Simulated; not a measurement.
All numbers below come from DFT PBE, scalar-relativistic, plane waves, PAW. All cells share a 420 eV cutoff and Γ-centred k meshes spaced at most about 0.3 Å⁻¹ (about 0.25 or finer for metals, 2π included). No spin polarisation.

Temperature and zero-point effects are left out.

Question: Which of these relaxed structures of ScSn3Se is the lowest in energy?
A. Space group P-6m2 (No. 187), hexagonal, a = 4.767 Å, c = 6.754 Å. Sc has 3 Se at 2.75 Å and 8 Sn at 3.31–3.38 Å; Sn on a site of symmetry 3m has 4 Sn at 3.08–3.15 Å, 3 Se at 3.31 Å, 3 Sc at 3.31 Å and 1 Sn at 3.67 Å; Sn on a site of symmetry -6m2 has 6 Sn at 3.15 Å and 2 Sc at 3.38 Å; Se is surrounded by 3 Sc at 2.75 Å and 6 Sn at 3.31 Å.
B. Space group Pm-3m (No. 221), cubic, a = 5.563 Å. Around Sc lie 6 Sn at 2.78 Å; Sn is surrounded by 2 Sc at 2.78 Å, 4 Se at 3.93 Å and 8 Sn at 3.93 Å; Se is surrounded by 12 Sn at 3.93 Å (long against covalent radii, as for large ions).
C. Space group R32 (No. 155), trigonal, a = 7.986 Å, c = 8.760 Å. Sc has 3 Sn at 3.11 Å; around Sn lie 2 Se at 2.87 Å, 2 Sn at 3.02 Å and 1 Sc at 3.11 Å; Se is surrounded by 6 Sn at 2.87 Å.

Answer: A. The next of these, C, lies 0.60 eV/atom higher. Forms: A P-6m2; C R32; B antiperovskite type, Pm-3m. Counting Sc or Sn atoms around Se (for each partner element, those within 1.25 times its shortest distance or 1.15 times the sum of covalent radii, where it is the nearest in units of that sum or under 1.3; a plus sign parts groups by distance over the sum of covalent radii; the shortest distance is added where it exceeds 1.18 times the sum of covalent radii): A has Se 3+6; C has Se 6; B has Se 12 from 3.9 Å. All come from invented guesses.

A magnetic state wasn't ruled out in cells without spin, among them P-6m2, R32, Pm-3m. Cells relaxed within their symmetry can be saddle points. Some types were kept out of the candidates beforehand, so the set may lack a known form.
